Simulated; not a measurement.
Method: DFT PBE, scalar-relativistic, plane waves, PAW. All cells share a 420 eV cutoff and Γ-centred k meshes spaced about 0.3 Å⁻¹ or finer (0.25 for metals, 2π included). No spin polarisation in the final relaxations.

These are static total energies at zero pressure. All come from trial cells, and lower structures may exist.

Question: Order these relaxed structures of K3HF4 by energy, lowest first, with the energy over the lowest of them.
1. Space group R3m (No. 160), trigonal, a = 7.270 Å, c = 9.336 Å. K is surrounded by 6 F at 2.60–2.76 Å and 1 H at 2.94 Å; H is surrounded by 3 F at 1.41 Å and 3 K at 2.94 Å; around F on a site of symmetry 3m lie 6 K at 2.60–2.63 Å; F on a site of symmetry m has 1 H at 1.41 Å, 2 F at 2.43 Å and 4 K at 2.72–2.76 Å.
2. Space group Cmmm (No. 65), orthorhombic, a = 8.849 Å, b = 9.937 Å, c = 4.117 Å. K on a site of symmetry 2/m has 2 F at 2.41 Å; around K on a site of symmetry mmm lie 4 F at 2.56 Å; H has 2 F at 1.17 Å; F on a site of symmetry m2m is surrounded by 2 K at 2.41 Å, 2 K at 2.56 Å and 1 F at 3.05 Å; 1 more site not described.
3. Space group Pmmm (No. 47), orthorhombic, a = 3.450 Å, b = 3.593 Å, c = 11.517 Å. K on a site of symmetry mm2 is surrounded by 2 F at 2.53 Å, 4 F at 2.77 Å, 4 H at 3.44 Å, 4 K at 3.45–3.59 Å and 2 K at 3.83 Å; K on a site of symmetry mmm has 8 F at 2.93 Å, 4 K at 3.45–3.59 Å and 4 K at 3.83 Å; H is surrounded by 2 F at 1.15 Å; around F on its first site lie 2 K at 2.53 Å and 4 K at 2.93 Å; 1 more site not described.
4. Space group Pm (No. 6), monoclinic, a = 3.714 Å, b = 3.828 Å, c = 10.544 Å, β = 90.3°. K on its first site has 1 F at 2.50 Å and 4 F at 2.76–2.77 Å; K on its second site is surrounded by 6 F at 2.78–2.85 Å; H is surrounded by 1 F at 0.97 Å, 2 F at 2.07 Å and 4 K at 2.87–2.88 Å; F on its first site is surrounded by 1 H at 0.97 Å, 2 F at 2.60 Å and 4 K at 2.67 Å; 4 more sites not described.

Answer: 3 (0 meV/atom), 2 (73 meV/atom), 4 (100 meV/atom), 1 (112 meV/atom). Forms: 3 Pmmm; 2 Cmmm; 4 Pm; 1 R3m. Counting F or H atoms around K (for each partner element, those within 1.25 times its shortest distance or 1.15 times the sum of covalent radii, where it is the nearest in units of that sum or under 1.3; a plus sign parts groups by distance over the sum of covalent radii; a slash parts the counts of unlike sites): cell 3 has K 6/8; cell 2 has K 2/4; cell 4 has K 5/6/7+4; cell 1 has K 6+1.

With hydrogen, zero-point motion can shift such differences by 10 meV/atom or more. With atoms moved at random, Pmmm (by 18 meV/atom) fell into a lower structure; Cmmm went lower on a coarse mesh, which no converged run confirmed. Without a clear test, and held by symmetry: Pm and R3m. Some structure types and database cells were kept out of the candidates from the start, so a known form may be missing.

Run times: 8 of the runs behind this (inputs of 8 atoms; 1 unconverged or failed) lasted 48 s to 2.4 min of wall time each (median 64 s), on one thread of Intel Xeon Platinum 8259CL (Skylake/Cascade Lake). Launch command: `dft run input.yaml --threads 1 --pin off --max-ram 2560MiB --backend cpu --events-out ev --progress --plain --runs-dir out`. The hosts were shared with other jobs. The program was a development build.
